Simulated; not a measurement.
InSe (GaSe-type monolayer) was relaxed with 5 functionals in a plane-wave code, cell and atoms free, the symmetry of the start kept (meshes: PBE 6×6×1, r2SCAN 6×6×1, PBEsol 6×6×1, LDA 6×6×1, HSE06 6×6×1). These are computed values for a spin-unpolarised cell that may be hypothetical; none is a measurement.

The PBE result:
```
In Se
1.0
     4.08530    0.00000    0.00000
    -2.04265    3.53797    0.00000
     0.00000    0.00000   33.76518
In Se
2 2
Cartesian
  0.0000 2.3586 12.4124
  0.0000 2.3586 9.5876
  2.0426 1.1793 13.6865
  2.0426 1.1793 8.3135
```
Two periodic directions, a and b.

In-plane lattice: a = 4.085 Å, b = 4.085 Å, γ = 120.0°; thickness between the outer nuclei 5.37 Å. Around In lie 3 Se at 2.68 Å and 1 In at 2.82 Å; around Se lie 3 In at 2.68 Å.

Task: What lattice does PBEsol give?

Result: a = 3.998 Å; the area differs by -4.2 % from PBE's. In is surrounded by 3 Se at 2.64 Å and 1 In at 2.77 Å; Se is surrounded by 3 In at 2.64 Å.

Task: How does the cell change with LDA?

Result: a = 3.954 Å; the area differs by -6.3 % from PBE's. Around In lie 3 Se at 2.61 Å and 1 In at 2.74 Å; around Se lie 3 In at 2.61 Å.

Task: Held at the r2SCAN cell, what mean stress do LDA and PBE find, and does its sign point to their own minimum?

Result: Yes. LDA -2.03 N/m, and its relaxed area is -4.1 % from r2SCAN's; PBE +1.38 N/m, and its relaxed area is +2.4 % from r2SCAN's. Compression counts positive, so a positive stress asks for a larger cell.

Cost: 7 timed runs behind this (inputs of 4 atoms) took 11 s to 2.7 min of wall time each (median 34 s), on 2 threads of AMD EPYC 7R13 (Zen 3), plus one NVIDIA H100 GPU for 5 of the runs. Of these: LDA single point, 11 s on 2 threads; HSE06 relaxation, 2.7 min on one NVIDIA H100 GPU, with 2 threads. Each time covers all that its run computed. The hosts were shared with other jobs. The program was a development build.
